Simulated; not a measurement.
A series in volume per atom on YSn3

All results are calculated. Plane-wave density functional theory, PAW datasets, Gaussian smearing 0.05 eV: one cell in which all forces lie under 0.002 eV/angstrom; stress (xx yy zz yz xz xy) and pressure positive in compression; site moments are of spin alone; formation energy from the elements run alike, uncorrected.

Cell of the first row (space group Pm-3m, No. 221):
```
YSn3
1.0
      4.6371     0.0000     0.0000
      0.0000     4.6371     0.0000
      0.0000     0.0000     4.6371
Y Sn
1 3
Direct
  0.00000 0.00000 0.00000
  0.00000 0.50000 0.50000
  0.50000 0.50000 0.00000
  0.50000 0.00000 0.50000
```

Settings of every row: paw set soft_2; functional PBE; spin treatment none; moment partition spheres; spin axis none; wave cutoff 420 eV; k mesh 8x8x8; SCF start atoms; lower state search light; symmetry use detected.

Atom first moment, atom hubbard u: 0 on all atoms.

| row | volume per atom (Å³) | pressure (GPa) | formation energy (eV per atom) | energy above relaxed cell (meV per atom) |
| --- | --- | --- | --- | --- |
| 1 | 24.927 | ? | ? | ? |
| 2 | 25.323 | 2.533 | -0.4535 | 8.16 |
| 3 | 25.65 | 1.690 | -0.4578 | 3.8 |
| 4 | 25.85 | 1.200 | -0.4597 | 1.97 |
| 5 | 25.939 | 0.987 | -0.4603 | 1.35 |
| 6 | 26.378 | -0.010 | -0.4616 | 0 |
| 7 | 26.905 | -1.097 | -0.4598 | 1.86 |
| 8 | 27.433 | -2.067 | -0.4545 | 7.11 |
| 9 | 28.224 | -3.337 | -0.4411 | 20.56 |
| 10 | 29.015 | -4.420 | -0.4218 | 39.84 |

Question: what pressure and formation energy should row 1 give?

Worked fit of pressure. Take u = (V_r/V)^(2/3) − 1 with V_r = 26.378 Å³ an atom, which is twice the finite (Eulerian) strain; such expansions in the strain, on which the Birch-Murnaghan equation of state is built, carry the rest volume and the bulk modulus. The shown rows have u = 0.02759, 0.01883, 0.01357, 0.01125, 0, -0.0131, -0.02581, -0.04409, -0.06155. Least squares give pressure = −0.0078 + 85.772 × u + 229.71 × u² GPa; a straight line predicts inner rows, each left out in turn, worse (root mean square 0.14 against 0.0045 GPa). The rows lie off it by -0.001, 0.001, 0.002, 0.001, -0.002, -0.005, 0.002, 0.006, -0.003 (root mean square 0.0031 GPa). The pressure vanishes at u = 0.0001, or V = 26.37 Å³ an atom, and there the bulk modulus at fixed shape and fractions is B = −V dP/dV = (2/3)(1 + u) dP/du = 57.2 GPa. The withheld row has u = 0.03844, so the fit gives −0.0078 + 85.772 × (0.03844) + 229.71 × (0.03844)² = 3.629 GPa.

The calculation gave 3.630 GPa. The fit lies 0.001 GPa (0.012 % of the column's range) below it, one unit of the last digit. This row lies beyond the range of the fit.

Worked fit of formation energy. Take u = (V_r/V)^(2/3) − 1 with V_r = 26.378 Å³ an atom, which is twice the finite (Eulerian) strain; such expansions in the strain, on which the Birch-Murnaghan equation of state is built, carry the rest volume and the bulk modulus. The shown rows have u = 0.02759, 0.01883, 0.01357, 0.01125, 0, -0.0131, -0.02581, -0.04409, -0.06155. Least squares give formation energy = −0.46162 − 0.0014 × u + 10.652 × u² + 2.69 × u³ eV per atom; a parabola predicts inner rows, each left out in turn, worse (root mean square 6.9e-05 against 4.3e-05 eV per atom). The rows lie off it by 0.0000, 0.0001, 0.0000, 0.0000, 0.0000, 0.0000, 0.0000, 0.0000, 0.0000. The withheld row has u = 0.03844, so the fit gives −0.46162 − 0.0014 × (0.03844) + 10.652 × (0.03844)² + 2.69 × (0.03844)³ = -0.4458 eV per atom.

The calculation gave -0.4458 eV per atom. The fit meets it to the printed digit. This row lies beyond the range of the fit.

The other values of row 1: energy above relaxed cell 15.8 meV per atom.

Time and hardware: 10 timed runs behind this (PBE single point; inputs of 4 atoms) took 3.2 to 5.2 s of wall time each (median 3.2 s), on 2 threads of Arm Neoverse V1. Launch command: `dft run input.yaml --threads 2 --pin off --max-ram 2662MiB --backend cpu --events-out ev --progress --plain --runs-dir out`. The hosts were shared, so the times are rough. The program was a development build.
